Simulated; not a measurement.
**NaF: the cell at several levels of theory**

An exercise on one series of results from a longer session: the logs are not shown, and one member is left open.

Code: an electronic-structure code. PAW datasets, plane waves, zero pressure. Note: simulated data, non-magnetic, for a generated structure that need not be the stable one.

**The system as given**

The sheet's in-plane cell has a = 3.187 Å, b = 3.187 Å (γ = 120.0°), and its outermost atoms lie 0.40 Å apart along the normal. Na has 3 F at 1.88 Å; F has 3 Na at 1.88 Å.

As a file:

```
CELL_PARAMETERS angstrom
3.18685 0.00000 0.00000
-1.59343 2.75989 0.00000
0.00000 0.00000 16.00000
ATOMIC_POSITIONS crystal
Na 0.33333 0.66667 0.50000
F 0.66667 0.33333 0.52500
```
Two periodic directions, a and b.

The first run:

Contents of input.yaml:

```yaml
crystal:
  lattice:
    - [3.1868521558, 0.0, 0.0]
    - [-1.5934260779, 2.759894925, 0.0]
    - [0.0, 0.0, 16.0]
  atoms:
    - { symbol: Na, position: [0.3333333333, 0.6666666667, 0.5] }
    - { symbol: F, position: [0.6666666667, 0.3333333333, 0.525] }
  periodic: [true, true, false]
kpoints:
  mp_grid: { grid: [12, 12, 1] }
hamiltonian:
  xc: pbe
scf:
  occupations: { method: fermi_dirac, width: 0.02 }
relax:
  f_tol: 0.005
  cell: {}
```

Among the steps run: PBE: cell and atoms; Relaxing with r2SCAN; Relaxation with PBEsol; Relaxing with LDA; Relaxing with HSE06.

One of the session's tables, all rows but one given; the rest of the session is left out.

It belongs to the step «The cells side by side». 

```
 level  a (Å)  area (Å²/atom)
   PBE  3.734           6.037
r2SCAN  3.686           5.885
PBEsol      ?               ?
   LDA  3.619           5.672
 HSE06  3.697           5.918
```

Estimate the missing values for PBEsol.

**Answer.** a (Å): 3.699; area (Å²/atom): 5.924. In the column «a (Å)» it lies between HSE06 (3.697) and PBE (3.734).

The first relaxation changed the area by +37.3 % from the start. LDA gives the smallest cell and PBE the largest; they differ by 6.4 % in area, a mean of 3.2 % in length. The meshes differ: PBE 12×12×1, r2SCAN 12×12×1, PBEsol 12×12×1, LDA 12×12×1, HSE06 6×6×1.

Limits of these values: Warnings in the runs' records: band table not solved further, structure snapped to symmetry, slab cell height set, xc potential rough in thin density.

Wall-clock times with 2 atoms in the input: LDA relaxation, 14 s; PBEsol relaxation, 15 s; r2SCAN relaxation, 21 s; PBE relaxation, 34 s; HSE06 relaxation, 80 s. They ran on one NVIDIA H100 GPU, with 2 threads of AMD EPYC 7R13 (Zen 3). This isn't a like-for-like benchmark. The hosts were shared with other jobs. The program was a development build.
